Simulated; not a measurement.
Computed with an electronic-structure code, DFT PBE, scalar-relativistic, plane waves, PAW. All cells share a 420 eV cutoff and Γ-centred k meshes spaced at most about 0.3 Å⁻¹ (about 0.25 or finer for metals, 2π included). No spin polarisation.

Each guess is relaxed in cell and atoms at zero pressure, on a coarse mesh first where it starts far from rest and then on a converged one. The steps can't lower the symmetry of the start, but it can rise. Energies are static (0 K, no zero-point motion).

Two unrelaxed guesses for MgZr2O2:

A.

```cif
data_structure
_symmetry_space_group_name_H-M 'I4/mmm'
_symmetry_Int_Tables_number 139
_cell_length_a 4.7058
_cell_length_b 4.7058
_cell_length_c 6.6062
_cell_angle_alpha 90.000
_cell_angle_beta 90.000
_cell_angle_gamma 90.000
_cell_volume 146.29
loop_
_atom_site_label
_atom_site_type_symbol
_atom_site_symmetry_multiplicity
_atom_site_Wyckoff_symbol
_atom_site_fract_x
_atom_site_fract_y
_atom_site_fract_z
_atom_site_occupancy
Mg1 Mg 2 b 0.00000 0.00000 0.50000 1
Zr1 Zr 4 c 0.00000 0.50000 0.00000 1
O1 O 4 d 0.00000 0.50000 0.25000 1
```

B.

```cif
data_structure
_symmetry_space_group_name_H-M 'P4mm'
_symmetry_Int_Tables_number 99
_cell_length_a 4.3459
_cell_length_b 4.3459
_cell_length_c 3.7077
_cell_angle_alpha 90.000
_cell_angle_beta 90.000
_cell_angle_gamma 90.000
_cell_volume 70.03
loop_
_atom_site_label
_atom_site_type_symbol
_atom_site_symmetry_multiplicity
_atom_site_Wyckoff_symbol
_atom_site_fract_x
_atom_site_fract_y
_atom_site_fract_z
_atom_site_occupancy
Mg1 Mg 1 b 0.50000 0.50000 0.05604 1
Zr1 Zr 2 c 0.50000 0.00000 0.69482 1
O1 O 2 c 0.50000 0.00000 0.16866 1
```

Problem. Where do they end, and which end is lower?

Solution. B ends lower, by 0.59 eV/atom. A: I4/mmm at 14.6 Å³/atom → I4/mmm at 27.2 Å³/atom; B: P4mm at 14.0 Å³/atom → P4/mmm at 16.7 Å³/atom. Counting O atoms around Mg and Zr (those within 1.25 times the shortest such distance or 1.15 times the sum of covalent radii, 1.27 where that leaves under three; the shortest distance is added where it exceeds 1.18 times the sum of covalent radii), the end of A has Mg 8 from 3.5 Å, Zr 2 and the end of B has Mg 4, Zr 2. End of A. Conventional cell: a = 5.839 Å, c = 7.975 Å. Around Mg lie 4 Zr at 2.92 Å and 8 O at 3.54 Å; Zr has 2 O at 1.99 Å and 2 Mg at 2.92 Å; O is surrounded by 2 Zr at 1.99 Å and 4 Mg at 3.54 Å. End of B. Conventional cell: a = 4.458 Å, c = 4.212 Å. Around Mg lie 4 O at 2.23 Å and 8 Zr at 3.07 Å; Zr is surrounded by 2 O at 2.11 Å, 4 Mg at 3.07 Å and 4 Zr at 3.15 Å; O has 2 Zr at 2.11 Å and 2 Mg at 2.23 Å.

Cells without such a test can be saddle points. Shaken at random and relaxed again, the end of B came back.
